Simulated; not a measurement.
**CaSi2Ni2, single run**

input.yaml:

```yaml
crystal:
  lattice:
    - [0.0, 3.87144, 0.0]
    - [3.87144, 0.0, 0.0]
    - [1.93572, 1.93572, -4.996738]
  atoms:
    - { symbol: Ca, position: [0.0, 0.0, 0.0] }
    - { symbol: Si, position: [0.38, 0.38, 0.24] }
    - { symbol: Si, position: [0.62, 0.62, 0.76] }
    - { symbol: Ni, position: [0.75, 0.25, 0.5] }
    - { symbol: Ni, position: [0.25, 0.75, 0.5] }
  symmetry: { detect: false }
kpoints:
  mp_grid: { grid: [5, 5, 5], shift: [0, 0, 0] }
magnetization:
  noncollinear: true
  spin_orbit: true
scf:
  occupations: { method: fermi_dirac, width: 0.0518 }
hamiltonian:
  pseudopotentials: { kind: paw_fr }
  xc: pbe
basis:
  ecutwfc: 420
output:
  forces: true
  stress: true
  eigenvalues: true
  write_density: true
  write_potential: true
  elf: true
  volumetric_format: npy
```

Run with:

```bash
dft run input.yaml --threads 1 --pin off --max-ram 2560MiB --backend cpu --events-out ev --progress --plain --runs-dir out
```

Origin of the cell: a known structure type with other elements, at an estimated volume, so it need not be a known compound.

Output (shortened):

```
Pseudopotentials: kind: paw_fr
Pseudopotential: Ca, paw_fr, valence charge 10, recommended cutoff 420 eV (normal), Ca.paw#standard-fr
Pseudopotential: Si, paw_fr, valence charge 4, recommended cutoff 420 eV (normal), Si.paw#standard-fr
Pseudopotential: Ni, paw_fr, valence charge 18, recommended cutoff 420 eV (normal), Ni.paw#standard-fr
Functional definition: PBE
  exchange = pbe_x(kappa = kappa, mu = beta*pi^2/3)
  correlation = pbe_c(beta = beta)
non-collinear run that drives no moment, with spin-orbit: no starting moment large enough to seed its density (crystal.atoms[].spin), no starting occupations that ask for one, no magnetisatio […]
Crystal: 5 atoms, lattice volume = 74.891 Å³
Basis set: ecut = 420 eV, 1485 PW (Γ), exchange–correlation on 54×54×80 points (8 copies of the dense FFT grid, shifted against one another)
Bands: 66, of which v1, the nominal top of the filled ones, is band 54 counted from 1 (53 counted from 0)
Symmetry: 1 space group operations
[… 8 lines left out …]
Initial density: superposition of atomic densities (chi_scale 0.1, normalization cell, long waves kept (reshape's long-wave potential 0.01 eV rms))
Functional: x = pbe(κ = 0.804, μ = 0.219515), c = pbe(β = 0.066725)
SCF iter   1: F=—  HF=-14772.380755 eV  Δρ=7.69e-2  dr2=4.97e0  dr2_m=9.00e-8 (ungated)  |M|=5.74e-6 ∫|m|=6.46e-4 μB  defer=56
SCF iter   2: F=—  HF=-14772.033415 eV  Δρ=6.74e-2  dr2=2.29e0  dr2_m=7.58e-9 (ungated)  |M|=2.09e-6 ∫|m|=2.57e-5 μB  defer=438
SCF iter   3: F=—  HF=-14771.832453 eV  Δρ=2.42e-2  dr2=5.62e-1  dr2_m=4.54e-9 (ungated)  |M|=4.86e-7 ∫|m|=2.42e-5 μB  defer=438
SCF iter   4: F=—  HF=-14771.739945 eV  Δρ=1.56e-2  dr2=1.99e-1  dr2_m=8.24e-10 (ungated)  |M|=5.31e-7 ∫|m|=1.81e-5 μB  defer=446
SCF iter   5: F=—  HF=-14771.689396 eV  Δρ=4.21e-3  dr2=9.84e-3  dr2_m=3.15e-9 (ungated)  |M|=2.73e-7 ∫|m|=1.25e-5 μB  defer=446
SCF iter   6: F=—  HF=-14771.694595 eV  Δρ=1.04e-2  dr2=6.38e-2  dr2_m=5.87e-10 (ungated)  |M|=6.16e-7 ∫|m|=1.14e-6 μB  defer=446
SCF iter   7: F=—  HF=-14771.691274 eV  Δρ=4.09e-3  dr2=1.06e-2  dr2_m=6.13e-10 (ungated)  |M|=5.89e-7 ∫|m|=1.17e-6 μB  defer=478
SCF iter   8: F=—  HF=-14771.690485 eV  Δρ=2.77e-4  dr2=1.19e-4  dr2_m=1.98e-10 (ungated)  |M|=3.52e-7 ∫|m|=1.62e-6 μB  defer=478
SCF iter   9: F=—  HF=-14771.690499 eV  Δρ=2.89e-4  dr2=4.16e-5  dr2_m=1.20e-11 (ungated)  |M|=3.61e-7 ∫|m|=6.77e-7 μB  defer=478
SCF iter  10: F=—  HF=-14771.690496 eV  Δρ=2.98e-5  dr2=9.14e-7  dr2_m=3.69e-13 (ungated)  |M|=2.90e-7 ∫|m|=4.14e-7 μB  defer=478
SCF iter  11: F=—  HF=-14771.690496 eV  Δρ=1.13e-5  dr2=1.14e-7  dr2_m=1.33e-13 (ungated)  |M|=2.75e-7 ∫|m|=4.25e-7 μB  defer=478
SCF iter  12: F=-14771.690496 eV  HF=-14771.690496 eV  Δρ=3.49e-6  dr2=8.16e-9  dr2_m=9.10e-14 (ungated)  |M|=4.38e-13 ∫|m|=6.72e-12 μB
SCF 1 converged in 12 iterations: F = -14771.690496 eV  dr2 = 8.16e-9
SCF converged after 12 iterations
Magnetization: |M| = 0.0000 μB,  M = (-0.0000, -0.0000, +0.0000) μB
Absolute magnetization: 0.0000 μB (∫|m|, with the PAW one-centre terms)
  site 0: m = (-0.0000, -0.0000, +0.0000) μB, |m| = 0.0000 μB  (R = 1.23 Å)
  site 1: m = (-0.0000, -0.0000, -0.0000) μB, |m| = 0.0000 μB  (R = 0.96 Å)
  site 2: m = (+0.0000, -0.0000, -0.0000) μB, |m| = 0.0000 μB  (R = 0.96 Å)
  site 3: m = (+0.0000, -0.0000, +0.0000) μB, |m| = 0.0000 μB  (R = 0.96 Å)
  site 4: m = (+0.0000, +0.0000, -0.0000) μB, |m| = 0.0000 μB  (R = 0.96 Å)
Free energy (F): -14771.690496 eV
Harris-Foulkes:  -14771.690496 eV  (|F-HF|=6.78e-9)
Internal energy: -14771.661070 eV  (E = F + TS)
E sigma→0 (E₀):  -14771.675783 eV
Entropy (-TS):   -0.029426 eV (-5.885 meV/atom)
Fermi energy:    12.044682 eV
--- Per-component energies (eV) ---
  E_band       = -834.221774
  E_kinetic    = 932.678149
  E_local      = -10550.326466  (includes V_loc(G=0)·N_el)
  E_nonlocal   = 1385.362928
  E_hartree    = 4505.038738
  E_xc         = -421.216388
  E_vxc        = -488.783224  (∫ρ·V_xc dr)
  E_paw        = -5145.351318  (= ΣΔE_a)
  E_vpaw       = -1123.237169  (= ΣTr[D̂ρ^β])
  E_aug_tail   = 0.001130  (compensation charges beyond the density's cutoff)
  E_ewald      = -5477.847844
  E_smearing   = -0.029426  (= −TS)
  Σ components = -14771.690496   (vs F -14771.690496, Δ=0.00e0)
--- Forces (eV/Å), atoms counted from 1 ---
  atom   1  Ca     0.000000    -0.000000    -0.000000
  atom   2  Si    -0.000000    -0.000000    -0.942029
  atom   3  Si    -0.000000     0.000000     0.942029
  atom   4  Ni     0.000000     0.000001     0.000000
  atom   5  Ni     0.000000    -0.000000    -0.000000
  max |Σ_I F_I| component: 1.21e-7 eV/Å
--- Stress (GPa, compression-positive) ---
        3.154464       0.000002      -0.000000
        0.000002       3.154463      -0.000001
       -0.000000      -0.000002      -0.466732
  P = ⅓ Tr σ = 1.9474 GPa (19.474 kbar)
```

Caveats: the k mesh is coarse if the cell is a metal; the run holds no moments, so a magnetic state may lie lower.

The run took 130 s of wall time on 1 CPU thread(s) of a shared host, from the program's own first density.
